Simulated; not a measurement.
**RbVCl3: which magnetic state is lowest?**

All numbers below come from DFT PBE, scalar-relativistic, plane waves, PAW.

```xyz
5
Lattice="5.0251 0.0000 0.0000 0.0000 5.0251 0.0000 0.0000 0.0000 5.0251" Properties=species:S:1:pos:R:3 pbc="T T T"
Rb    0.0000    0.0000    0.0000
V     2.5126    2.5126    2.5126
Cl    2.5126    2.5126    0.0000
Cl    2.5126    0.0000    2.5126
Cl    0.0000    2.5126    2.5126
```

```json
{"plane-wave cutoff": "420 eV", "Γ-centred k-mesh": "8×8×8", "occupation rule": "Gaussian smearing, 0.02 eV", "list of starting moments (μB, in atom order)": "0 3 0 0 0", "check for lower electronic states after the SCF": "on"}
```

Each order was relaxed in cell and atoms. A propagation vector, in units of the reciprocal vectors, doubles the cell, which takes an equally dense mesh. Site moments are spin moments in atom-centred spheres that scale with the neighbour distance. The states are those that the runs reached from these starts; a lower one can exist.

Q: Starts tried: no spin; ferromagnetic; antiferromagnetic, doubled cell, propagation vector (1/2, 1/2, 1/2). Which state comes out lowest, and what are the moments?

A: The lowest state is antiferromagnetic, reached from the start “antiferromagnetic, doubled cell, propagation vector (1/2, 1/2, 1/2)”, with site moments (μB) V +2.42, V -2.42.

```
                                                              start ends energy above lowest (meV/atom) site moments (μB) gap on mesh (eV) volume (Å³/atom)
                                                            no spin non-magnetic                             278     none over 0.05             metal             23.48
                                                      ferromagnetic ferromagnetic                            16.9            V +2.45              0.33             25.38
antiferromagnetic, doubled cell, propagation vector (1/2, 1/2, 1/2) antiferromagnetic                            0.00   V +2.42, V -2.42              1.09             25.05
```

Symmetry holds off the tilts and polar distortions that many cubic perovskites undergo.

Cost: 3 runs of about 3.3 core-minutes in all, on Arm Neoverse V1 (shared hosts).